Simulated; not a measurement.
# LaF3

Computed with an electronic-structure code (plane waves, PAW, 500 eV cutoff): r²SCAN, scalar-relativistic, no spin polarisation, 6×6×4 k-mesh, Gaussian smearing of 0.05 eV; PAW files: the program's generated set soft_2.

```xyz
8
Lattice="4.1591 0.0000 0.0000 -2.0795 3.6018 0.0000 0.0000 0.0000 7.3410" Properties=species:S:1:pos:R:3 pbc="T T T"
La    0.0000    2.4012    1.8352
La    2.0795    1.2006    5.5057
F     0.0000    0.0000    1.8352
F     0.0000    0.0000    5.5057
F     0.0000    2.4012    4.2581
F     2.0795    1.2006    0.5876
F     2.0795    1.2006    3.0829
F     0.0000    2.4012    6.7534
```

The start was a prototype's sites filled with these elements; the Crystallography Open Database holds the compound in this structure.

The cell is relaxed to zero pressure at this level.

Elastic constants come from the stress of slightly strained cells with relaxed atoms, in GPa, Voigt order xx, yy, zz, yz, xz, xy in the Cartesian frame of the vectors above.

```
177 125  60   0   0   0
125 177  60   0   0   0
 60  60 250   0   0   0
  0   0   0  27   0   0
  0   0   0   0  27   0
  0   0   0   0   0  26
```

**Question.** Is the crystal mechanically stable, and what are its polycrystalline moduli?

**Answer.** Stable against homogeneous strain: the smallest eigenvalue of the tensor is 26 GPa. Hill averages: K = 122 GPa, G = 35 GPa, E = 96 GPa, ν = 0.37.

The equation of state, an independent route, gives B0 = 122 GPa; its match is the Reuss value, 122 GPa, which holds for uniform pressure.

Run time: 2.5 min on 4 threads of Intel(R) Xeon(R) Platinum 8375C CPU @ 2.90GHz (Ice Lake) (shared host), peak memory 0.92 GiB.

 Spin–orbit coupling, which matters for such heavy elements, is left out.
